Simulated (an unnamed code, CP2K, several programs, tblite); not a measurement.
Energy against volume for ZnSnSb₂, ordered on the wurtzite lattice (P3m1) with 4 atoms a cell, at fixed shape and fractional coordinates, computed by several methods (PBE and r2SCAN, where shown, with plane waves in the unnamed code); the cell shown is that of r2SCAN. With free coordinates or axes held, a curve is too stiff, and on another method's shape its minimum isn't the method's own volume. Space group P3m1 (No. 156), trigonal; a = 4.454 Å, c = 7.351 Å in the conventional setting, 31.57 Å³ an atom. Zn is surrounded by 4 Sb at 2.62–2.79 Å; Sn is surrounded by 4 Sb at 2.80–2.87 Å; Sb is surrounded by 1 Zn at 2.79 Å and 3 Sn at 2.87 Å; Sb is surrounded by 3 Zn at 2.62 Å and 1 Sn at 2.80 Å. (Calculated; spin-unpolarised; the phase may be known or hypothetical.) Energies count from each curve's lowest point; fits are third-order Birch-Murnaghan.

```xyz
4
Lattice="4.4540 0.0000 0.0000 -2.2270 3.8572 0.0000 0.0000 0.0000 7.3506" Properties=species:S:1:pos:R:3 pbc="T T T"
Zn    0.0000    2.5715   -0.2162
Sn    2.2270    1.2857    3.8550
Sb    0.0000    2.5715    2.5704
Sb    2.2270    1.2857    6.6543
```

Question: PBE/SZV (CP2K), on the shape of the cell shown, gives
```
V (Å³/atom)  E (meV/atom)
     27.782        176.73
     29.677         67.15
     31.571         13.41
     33.465          0.00
     35.359         16.92
```
What equilibrium volume and bulk modulus follow?

Answer: V₀ = 33.26 Å³ an atom and B₀ = 46 GPa.

PBE/DZVP (CP2K), on the shape of the cell shown:
```
V (Å³/atom)  E (meV/atom)
     27.782        151.37
     29.677         56.34
     31.571         10.49
     33.465          0.00
     35.359         15.89
```
V₀ = 33.17 Å³ an atom and B₀ = 40 GPa.

Question: r2SCAN, on the shape of its own relaxed cell, gives

| V (Å³/atom) | E (meV/atom) |
| --- | --- |
| 29.677 | 18.91 |
| 30.624 | 4.44 |
| 31.571 | 0.00 |
| 32.518 | 4.02 |
| 33.465 | 15.17 |

What equilibrium volume and bulk modulus follow?

Answer: V₀ = 31.57 Å³ an atom and B₀ = 48 GPa.

GFN1-xTB (tblite), on the shape of the cell shown, as a cluster of 72 atoms at the zone centre:

| V (Å³/atom) | E (meV/atom) |
| --- | --- |
| 27.782 | 63.63 |
| 29.677 | 7.43 |
| 31.571 | 0.00 |
| 33.465 | 28.61 |
| 35.359 | 82.95 |

V₀ = 30.94 Å³ an atom and B₀ = 54 GPa.

Question: PBE, on the shape of its own relaxed cell, gives
```
V (Å³/atom)  E (meV/atom)
     30.691         16.67
     31.670          3.87
     32.650          0.00
     33.629          3.61
     34.609         13.47
```
What equilibrium volume and bulk modulus follow?

Answer: V₀ = 32.64 Å³ an atom and B₀ = 41 GPa.

Wall time of the runs, where recorded: PBE single point in the unnamed code (5 runs, 4 atoms), 4.3 to 4.8 s each on 2 threads; r2SCAN single point in the unnamed code (5 runs, 4 atoms), 8.8 to 10 s each on 2 threads. They ran on Arm Neoverse V2. Each time covers all that its run computed. The hosts were shared, so the times are rough. The unnamed code was a development build.
